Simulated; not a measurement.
This run works on a generated trial structure, not on a known crystal.

Input and command of a plane-wave DFT calculation:

```yaml
crystal:
  lattice:
    - [-2.062754128, 2.062754128, 5.7948177874]
    - [2.062754128, -2.062754128, 5.7948177874]
    - [2.062754128, 2.062754128, -5.7948177874]
  atoms:
    - { symbol: Co, position: [0.0, 0.0, 0.0], spin: 0.7 }
    - { symbol: Si, position: [0.1226597279, 0.6226597279, 0.5] }
    - { symbol: Si, position: [0.6226597279, 0.1226597279, 0.5] }
    - { symbol: Si, position: [0.8773402721, 0.3773402721, 0.5] }
    - { symbol: Si, position: [0.3773402721, 0.8773402721, 0.5] }
    - { symbol: Ru, position: [0.5, 0.5, 0.0], spin: 0.23 }
    - { symbol: Ru, position: [0.7504631248, 0.7504631248, 0.0] }
    - { symbol: Ru, position: [0.2495368752, 0.2495368752, 0.0] }
basis:
  ecutwfc: 420
kpoints:
  mp_grid: { grid: [12, 12, 12] }
hamiltonian:
  xc: pbe
scf:
  occupations: { method: gaussian, width: 0.1 }
output:
  forces: true
  stress: true
  eigenvalues: true
  populations: true
  write_density: true
  write_potential: true
  elf: true
  volumetric_format: npy
magnetization:
  spin_polarized: true
relax:
  adjacent_minimum: "off"
  f_tol: 0.01
  max_steps: 80
  cell: { stress_tol: 0.05 }
```

```bash
dft run input.yaml --threads 4 --pin off --max-ram 8192MiB --backend cpu --events-out ev --progress --plain --runs-dir out
```

Processor: Intel(R) Xeon(R) Processor @ 2.50GHz (Skylake/Cascade Lake), 4 threads, on a host shared with other jobs.

Problem. How long does it run, and how much memory does it take?

Solution. About 6.9 min, peak memory 1.4 GiB. It solves 50 bands at 163 k points (after reduction by symmetry) with about 1935 plane waves (on the last cell), in 49 SCF iterations over 5 ionic steps.
